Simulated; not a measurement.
EuGa4 (BaAl4-type structure)

**The experiment.** The Crystallography Open Database holds a cell as deposited of tetragonal EuGa4 (space group I4/mmm), temperature not stated (1965): a, c = 4.420, 10.720 Å, 20.94 Å³/atom.

The computed numbers are results of PBE+U (U_eff = 6 eV on Eu 4f), scalar-relativistic (collinear spin) in a plane-wave PAW code at 420 eV, 8×8×8 k-mesh, Gaussian smearing of 0.05 eV. The datasets are the program's generated set soft_2.

Space group I4/mmm (No. 139). a = 4.441 Å, b = 4.441 Å, c = 10.778 Å, α = 90.00°, β = 90.00°, γ = 90.00°
```
atom  site  symmetry       x       y       z
  Eu    2a     4/mmm  0.0000  0.0000  0.0000
  Ga    4d      -4m2  0.0000  0.5000  0.2500
  Ga    4e       4mm  0.0000  0.0000  0.3832
```

The start was a prototype's sites filled with these elements; the Crystallography Open Database holds the compound in this structure.

Magnetic state: ferromagnetic, site spin moments Eu 6.95 μB.

The cell above was scaled in volume, and shape and atoms were relaxed at each volume within its symmetry. Energies are counted from the cell above.

The cell is relaxed to zero pressure at this level.

| V (Å³/atom) | ΔE (meV/atom) | P (GPa) | largest moment (μB) |
| --- | --- | --- | --- |
| 20.09 | 11.5 | 3.3 | 6.94 |
| 20.41 | 5.9 | 2.3 | 6.94 |
| 20.83 | 1.4 | 1.1 | 6.95 |
| 21.26 | 0.0 | 0.0 | 6.95 |
| 21.68 | 1.3 | -0.9 | 6.96 |
| 22.11 | 5.0 | -1.8 | 6.96 |
| 22.74 | 14.1 | -2.8 | 6.97 |
| 23.38 | 26.7 | -3.6 | 6.98 |

**Question.** What do the points give for the equilibrium volume, the bulk modulus and its pressure derivative (third-order Birch–Murnaghan)?

**Answer.** V0 = 21.25 Å³/atom, B0 = 50 GPa, B0′ isn't fixed: the energies give 6.3, and a fit of the pressures differs by over 0.35.

B0·V0 = 50.4 GPa × 21.25 Å³ = 6.68 eV/atom sets the scale: near the minimum ΔE ≈ ½ B0 V0 x², with x = V/V0 − 1, and a pressure of 0.5 GPa squeezes the volume by about 1 %. At the ends of the curve: x = −5.5 % predicts 10.0 meV/atom and the run gives 11.5; x = +10.0 % predicts 33.7 meV/atom and the run gives 26.7. Compression costs more and expansion less than the parabola says, since the crystal stiffens as it shrinks; B0′ measures that.

**Against experiment.** PBE+U gives 4.441, 10.778 Å and 21.26 Å³/atom, +1.5 % in volume (+0.5 % in length) from the database's cell. PBE tends to overestimate volumes, and a Hubbard U, which takes the open shell out of the bonding, usually adds to that.

These numbers lack spin–orbit coupling. The run wasn't fully tested for a lower electronic state. Site moments are of spin, integrated over atomic spheres. No antiparallel order was tried.

Run times: 8 of the runs behind this (inputs of 5 atoms) needed 36 to 74 s of wall time each (median 41 s), on 4 threads of Arm Neoverse V2. Launch command: `dft run input.yaml --threads 4 --pin off --max-ram 7168MiB --backend cpu --events-out ev --progress --plain --runs-dir out`. The hosts were shared with other jobs. The program was a development build.
